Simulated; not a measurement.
Computed with an electronic-structure code, DFT PBE, scalar-relativistic, plane waves, PAW. Several structures of Ga2SnO3 were relaxed, and the powder pattern of one of them was computed from 10° to 70° in 2θ (λ = 1.5406 Å; lines under 1 % are left out).

Cu Kα1 powder pattern (kinematic, no thermal factors).
2θ (°) (relative intensity): 15.70 (56), 23.64 (27), 30.27 (13), 31.31 (11), 31.70 (30), 34.27 (100), 38.77 (11), 43.34 (44), 44.11 (4), 44.40 (9), 46.37 (13), 48.38 (1), 49.95 (13), 50.91 (14), 54.68 (26), 57.11 (3), 58.14 (28), 62.96 (13), 63.55 (1), 65.33 (4), 66.23 (3), 66.95 (2), 68.24 (5)

Problem. Which structure gives it?
A.

```
Ga Sn O
1.0
     2.95036    0.00000    0.00000
     0.00000    2.95036    0.00000
     0.00000    0.00000   11.27980
Ga Sn O
2 1 3
Direct
  0.00000 0.00000 0.92284
  0.50000 0.50000 0.66325
  0.50000 0.50000 0.18796
  0.00000 0.00000 0.62718
  0.00000 0.00000 0.27163
  0.50000 0.50000 0.82714
```

B.

```
Ga Sn O
1.0
     3.04826    0.00000    0.00000
    -1.52413    2.63987    0.00000
     0.00000    0.00000   12.85504
Ga Sn O
2 1 3
Direct
  0.33333 0.66667 0.10980
  0.66667 0.33333 0.89020
  0.00000 0.00000 0.50000
  0.33333 0.66667 0.83270
  0.66667 0.33333 0.16730
  0.00000 0.00000 0.00000
```

C.

```
Ga Sn O
1.0
     2.97103    1.71533    2.82300
    -2.97103    1.71533    2.82300
     0.00000   -3.43065    2.82300
Ga Sn O
2 1 3
Direct
  0.66039 0.66039 0.66039
  0.33961 0.33961 0.33961
  0.00000 0.00000 0.00000
  0.00000 0.50000 0.00000
  0.50000 0.00000 0.00000
  0.00000 0.00000 0.50000
```

D.

```
Ga Sn O
1.0
     5.65302    0.00000    0.00000
    -2.82651    4.89566    0.00000
     0.00000    0.00000    2.82167
Ga Sn O
2 1 3
Direct
  0.33333 0.66667 0.00000
  0.66667 0.33333 0.00000
  0.00000 0.00000 0.00000
  0.50000 0.00000 0.50000
  0.50000 0.50000 0.50000
  0.00000 0.50000 0.50000
```

Solution. A. Its strongest line, at 2θ = 34.27°, has d = λ/(2 sin θ) = 2.614 Å and is the (1 0 2) reflection of the conventional P4mm cell with a = 2.950 Å, c = 11.280 Å. The others have their strongest lines at 13.8° (B); 30.1° (C); 31.6° (D).

The cells needn't be stable.
